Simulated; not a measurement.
Method: DFT PBE, scalar-relativistic, plane waves, PAW. All cells share a 420 eV cutoff and Γ-centred k meshes spaced at most about 0.3 Å⁻¹ (about 0.25 or finer for metals, 2π included). No spin polarisation.

Each guess is relaxed in cell and atoms at zero pressure, on a coarse mesh first where it starts far from rest and then on a converged one. The steps can't lower the symmetry of the start, but it can rise. Energies are static (0 K, no zero-point motion).

Two unrelaxed guesses for Be₃H₂:

Guess 1.

Space group P321 (No. 150). a = 2.904 Å, b = 2.904 Å, c = 4.526 Å, α = 90.00°, β = 90.00°, γ = 120.00°
```
atom  site  symmetry       x       y       z
  Be    3e       .2. 0.2500  0.2500  0.0000
   H    2d       3.. 0.3333  0.6667  0.2500
```

Guess 2.

Space group P-3m1 (No. 164). a = 3.289 Å, b = 3.289 Å, c = 4.028 Å, α = 90.00°, β = 90.00°, γ = 120.00°
```tsv
atom	site	symmetry	x	y	z
Be	1a	-3m.	0.0000	0.0000	0.0000
Be	2d	3m.	0.6667	0.3333	0.3333
H	2d	3m.	0.6667	0.3333	0.8333
```

**Question.** Do they relax into the same structure? If not, which is lower?

**Answer.** No. Guess 2 ends lower, by 235 meV/atom. Guess 1: P321 at 6.6 Å³/atom → P321 at 8.6 Å³/atom; Guess 2: P-3m1 at 7.5 Å³/atom → P-3m1 at 6.8 Å³/atom. Counting H atoms around Be (those within 1.25 times the shortest such distance or 1.15 times the sum of covalent radii; the shortest distance is added where it is long for a bond; a slash parts the counts of unlike sites), the end of guess 1 has Be 2 and the end of guess 2 has Be 3/6 from 3.0 Å. End of guess 1. Conventional cell: a = 3.710 Å, c = 3.600 Å. Around Be lie 2 H at 1.55 Å; around H lie 3 Be at 1.55 Å. End of guess 2. Conventional cell: a = 2.295 Å, c = 7.414 Å. Be on a site of symmetry -3m is surrounded by 12 Be at 2.28–2.30 Å; around Be on a site of symmetry 3m lie 3 H at 1.60 Å and 9 Be at 2.28–2.30 Å; H is surrounded by 3 Be at 1.60 Å.

Ends held by symmetry can be saddle points. Neither end is the lowest form computed: that has space group R-3m (No. 166) and lies 11 meV/atom below the better end. Even the lowest of the cells shown lies +0.23 eV/atom against the elements. Weakly bound directions are ill-defined at this level, which has no dispersion term (P-3m1, P321), and this can change margins and order among such cells. With hydrogen, zero-point motion can shift such differences by 10 meV/atom or more. Some candidate types were left out of the draw beforehand, so a known form may be missing.
